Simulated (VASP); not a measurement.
# C₂H₂O: constrained RPA: how the levels kept from screening move one pair's Coulomb integrals

C₂H₂O, molecule in box, 5 atoms in the cell. PBE, constrained RPA for the effective Coulomb interaction; PAW potentials C_GW, O_GW, H_GW (PBE set).

Room added around the molecule (Å): 8; Target states: HOMO and LUMO; Empty bands asked for: 318; Cutoff of the response function (eV): 80.

## Input

INCAR.step1:
```
ENCUT = 420 ; PREC = Accurate
ISMEAR = -1 ; SIGMA = 0.02
LASPH = True ; EDIFF = 1E-7
GGA = PE ; ALGO = Normal
NELM = 150 ; LWAVE = True
LCHARG = False
```

INCAR.step2, as INCAR.step1 but for:
```
- NELM = 150
+ NELM = 40
+ NELMIN = 12
+ NBANDS = 326
+ LOPTICS = True
```

INCAR.step3:
```
ENCUT = 420 ; PREC = Accurate
ISMEAR = -1 ; SIGMA = 0.02
LASPH = True ; GGA = PE
ALGO = CRPA ; NBANDS = 328
ENCUTGW = 80 ; PRECFOCK = Fast
LOCALIZED_BASIS = BLOCH ; LWAVE = False
LCHARG = False ; NTARGET_STATES = 8 9
```

INCAR.step4, as INCAR.step3 but for:
```
+ NCRPA_BANDS = 8 9
```

INCAR.step5 to INCAR.step6 change the same tag again: NCRPA_BANDS = 7 8 9 10, 6 7 8 9 10 11.

KPOINTS:
```
k-points
0
Gamma
  1 1 1
```

POSCAR:
```
H2C2O
1.0
   10.5300000000      0.0000000000      0.0000000000
    0.0000000000     10.4100000000      0.0000000000
    0.0000000000      0.0000000000      9.6500000000
C O H
2 1 2
Direct
    0.4597103500      0.5126609000      0.4619171000
    0.5449050300      0.4445725300      0.5275336700
    0.6202801500      0.3843227700      0.5855854900
    0.3797198500      0.4649855900      0.4144145100
    0.4704700800      0.6156772300      0.4561036300
```

Commands (each step's output is kept before the next begins):
```
cat potpaw_PBE.64/C_GW/POTCAR potpaw_PBE.64/O_GW/POTCAR potpaw_PBE.64/H_GW/POTCAR > POTCAR
cp INCAR.step1 INCAR
mpirun -np 4 vasp_std > vasp.out
cp INCAR.step2 INCAR
mpirun -np 4 vasp_std > vasp.out
cp INCAR.step3 INCAR
mpirun -np 4 vasp_std > vasp.out
rm WFULL*.tmp
cp INCAR.step4 INCAR
mpirun -np 4 vasp_std > vasp.out
rm WFULL*.tmp
cp INCAR.step5 INCAR
mpirun -np 4 vasp_std > vasp.out
rm WFULL*.tmp
cp INCAR.step6 INCAR
mpirun -np 4 vasp_std > vasp.out
```

## Result

- Smallest screened Coulomb mean in the table (eV): 8.50
- Largest (eV): 8.74

The same integrals with different levels kept from screening:

| Transitions left out of the screening | Number of target states | Screened Coulomb mean (eV) | Screened exchange between states (eV) | Bare exchange between states (eV) |
|---|---|---|---|---|
| nothing | 2 | 8.50 | 0.17 | 0.19 |
| HOMO and LUMO (bands 8 to 9) | 2 | 8.50 | 0.17 | 0.19 |
| HOMO-1 to LUMO+1 (bands 7 to 10) | 2 | 8.53 | 0.17 | 0.19 |
| HOMO-2 to LUMO+2 (bands 6 to 11) | 2 | 8.74 | 0.17 | 0.19 |

Target levels:

| Band | Energy (eV) | Occupation |
|---|---|---|
| 8 | -5.66 | 1.00 |
| 9 | -1.88 | 0.00 |

VASP 6.6.1 took 96 s on 4 cores (Intel Xeon 6975P-C (Granite Rapids)), a shared host.
